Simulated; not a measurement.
**Mg2Ge: rattling a relaxed structure**

The cell was reached from a generator's guess, though it ends in a space group that the part of the Crystallography Open Database at hand lists for this formula.

Computed with DFT PBE, scalar-relativistic, plane waves, PAW. Settings: cutoff 420 eV, Γ-centred mesh 10×10×10 on the computed 3-atom cell, Gaussian smearing of 0.01 eV; no spin polarisation.

The cell below (3 atoms, space group Fm-3m (No. 225)) is relaxed within its symmetry.

```
Mg Ge
1.0
     0.00000    3.21113    3.21113
     3.21113    0.00000    3.21113
     3.21113    3.21113    0.00000
Mg Ge
2 1
Direct
  0.25000 0.25000 0.25000
  0.75000 0.75000 0.75000
  0.50000 0.50000 0.50000
```

For the test a repeat of it with 6 atoms (edges 4.54, 4.54, 7.87 Å) was strained at random (σ = 1.5 % a component), the atoms were moved at random (σ = 0.10 Å), and all was relaxed again on a coarse 6×6×6 mesh (in the run’s order of axes) with 0.20 eV smearing, with no symmetry imposed.

Question: Does it come back?

Answer: It returns, within 1 meV/atom of the unmoved cell on that mesh and with the same symmetry when read at 0.1 Å (C2/m at 0.01 Å, so small strains and shifts remain). So it is stable against the distortions that fit this cell and that this random move excites. Modes that don't fit the cell aren't tested.

Wall-clock times, where recorded: PBE single point (6 atoms), 18 s; PBE cell relaxation (2 runs, 3 to 6 atoms), 21 s to 7.6 min each. They ran on one thread of Intel Xeon at 2.5 GHz (Skylake/Cascade Lake). Each time covers all that its run computed. The hosts were shared, so the times are rough. The program was a development build.
